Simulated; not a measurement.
## Two runs on Ca

The structure comes from a relaxation in the same program, started in the sc type. Whether it is a known phase or the ground state wasn't checked. The listed cell was then made from it by scaling, straining or moving an atom.

First run: DFT, PBE, PAW with the program's default frozen-core files, scalar-relativistic.

Command: `dft run input.yaml --threads 1 --pin off --max-ram 2048MiB --backend cpu --events-out ev --progress --plain --runs-dir out` The run took 3.6 s on 1 thread of Arm Neoverse N1, on a shared host, peak memory 0.3 GiB.

```yaml
crystal:
  lattice:
    - [3.4604781773, 0.0, 0.0]
    - [0.0, 3.4604781773, 0.0]
    - [0.0, 0.0, 3.4604781773]
  atoms:
    - { symbol: Ca, position: [0.0, 0.0, 0.0] }
kpoints:
  mp_grid: { grid: [13, 13, 13] }
scf:
  occupations: { method: fermi_dirac, width: 0.05 }
hamiltonian:
  xc: pbe
  pseudopotentials: { kind: paw }
output:
  forces: true
  stress: true
  eigenvalues: true
  efg: { contact_densities: true }
```

Result: converged; pressure 0.62 GPa; no gap on the k mesh; 6 SCF iterations.

The input is then changed:

```diff
@@ -5,9 +5,9 @@
     - [0.0, 0.0, 3.4604781773]
   atoms:
-    - { symbol: Ca, position: [0.0, 0.0, 0.0] }
+    - { symbol: Ca, position: [0.0, 0.0, 0.0], spin: 2.0 }
 kpoints:
-  mp_grid: { grid: [13, 13, 13] }
+  mp_grid: { grid: [13, 13, 13], shift: [0.5, 0.5, 0.5] }
 scf:
-  occupations: { method: fermi_dirac, width: 0.05 }
+  occupations: { method: cold, width: 0.2 }
 hamiltonian:
   xc: pbe
@@ -18,3 +18,5 @@
   eigenvalues: true
   efg: { contact_densities: true }
+magnetization:
+  spin_polarized: true
```

**Question.** Predict the outcome of the changed run.

**Answer.** It converged; pressure 0.50 GPa; moment 0.00 μB; 14 SCF iterations.

The results part of its log:

```
SCF 1 converged in 14 iterations: F = -1816.462692 eV  dr2 = 1.55e-12
  greatest PAW one-centre occupation: 0.996 electrons in one spin orbital (limit 2), on the Ca atom at site 0 (counted from 0), in its partial waves of l = 0
WARN: the starting moments were not kept: the SCF closed with an absolute magnetisation of 3.0e-6 μB, where they sum to 2 μB in size (1 site). That is at most 0.1 of that sum. Measured as dr2_m measures the in/out step, that magnetisation stands 8.8e-13 eV from none, at or under the dr2_threshold of 1.0e-7 eV: it is no larger than a step whose dr2_m would equal this threshold. The system may hold no moment; this SCF shows only that its start led to no more than that. To try another start: raise the starting moments (crystal.atoms[].spin, magnetization.per_species, magnetization.initial_magnetization, or on a non-collinear deck that types none of these the spinor_matrix: blocks that start its atoms; where the total moment is fixed, keep their sum and leave initial_magnetization as it is; typed ones take the place of any that the run laid by itself, positive ones on a crystal's lanthanoids without a Hubbard term where scf.initial_density.shell_occupations: [] is typed) or, if the notice of its spin-set hold's release reads "site moments contracting" or "site moments show no strong build", lengthen the hold (scf.mixing.spin_hold: { on: { confirm: 4 } }). Each may lead to a state that holds a moment. A second SCF, from the converged charge density, with the starting moments and any scf.initial_density.shell_occupations laid on it anew, would have followed, and was not run: the deck does not ask for one (magnetization.retry_lost_moments is false, the default). To let it run, set magnetization.retry_lost_moments: true and run the deck again, where that key's refused combinations let it; where memory then withholds it, that run's warning says so.
this state was not tested for a lower state beside it, because cold or Methfessel-Paxton smearing, or corrected tetrahedra, fill the levels in a way that the test cannot read (fill_not_monotonic; see scf.lower_state_search)
SCF converged after 14 iterations
Magnetization: 0.0000 μB (5.0000 up, 5.0000 down)
Absolute magnetization: 0.0000 μB (∫|ρ↑−ρ↓|, with the PAW one-centre terms)
Spin contamination: 0.0000 ħ² per cell (⟨S²⟩ above its minimum at these occupations)
Per-site moments (μB) at R_I (Å): [(-2.8787699257918234e-7, 1.4274472481362501)]
Free energy (F): -1816.462692 eV
Harris-Foulkes:  -1816.462692 eV  (|F-HF|=2.68e-11)
Internal energy: -1816.464951 eV  (E = F + TS)
E sigma→0 (E₀):  -1816.463445 eV
Entropy (-TS):   0.002260 eV (2.260 meV/atom)
Fermi energy:    4.984269 eV
--- Per-component energies (eV) ---
  E_band       = -175.630989
  E_kinetic    = 276.236503
  E_local      = -862.146291  (includes V_loc(G=0)·N_el)
  E_nonlocal   = 63.839544
  E_hartree    = 290.280768
  E_xc         = -136.051939
  E_vxc        = -169.600355  (∫ρ·V_xc dr)
  E_paw        = -858.299364  (= ΣΔE_a)
  E_vpaw       = -64.521959  (= ΣTr[D̂ρ^β])
  E_aug_tail   = -0.000006  (compensation charges beyond the density's cutoff)
  E_ewald      = -590.324165
  E_smearing   = 0.002260  (= −TS)
  E_closure    = 0.000000  (closes the sum)
  Σ components = -1816.462692   (vs F -1816.462692, Δ=0.00e0)
--- Forces (eV/Å), atoms counted from 1 ---
  atom   1  Ca    -0.00000000     0.00000000     0.00000000
  max |Σ_I F_I| component: 1.03e-32 eV/Å
--- Stress (GPa, compression-positive) ---
        0.502133       0.000000      -0.000000
       -0.000000       0.502133       0.000000
        0.000000       0.000000       0.502133
  P = ⅓ Tr σ = 0.5021 GPa (5.021 kbar)
--- PAW observables at the nuclei: V_zz in 10²¹ V/m², potentials from the cell's mean, atoms counted from 1 ---
  atom   1  Ca V_zz =    -0.000000   η = 0.0000   by run symmetry: forbidden
            electrostatic potential = -2209.479793 V   contact ρ = 41260.400871 e/Å³   contact ρ_s (e/Å³): all electrons -0.000035, valence -0.000034
--- Band table (eV; the first three rows and the last of 168) ---
  k-point 0 ↑: bands = ["-37.1669", "-18.0495", "-18.0490", "-18.0490", "1.1455", "5.8278", "5.8278", "9.1266", "9.1522", "9.1522"]
  k-point 1 ↑: bands = ["-37.1645", "-18.0765", "-18.0470", "-18.0466", "1.3170", "5.8802", "5.8823", "8.9401", "8.9622", "9.1626"]
  k-point 2 ↑: bands = ["-37.1602", "-18.1246", "-18.0429", "-18.0425", "1.6498", "5.9313", "5.9764", "8.6481", "8.6661", "9.1866"]
  k-point 83 ↓: bands = ["-37.1044", "-18.2266", "-18.2266", "-18.2266", "5.6440", "5.6440", "5.6440", "9.9860", "9.9860", "10.7102"]
```
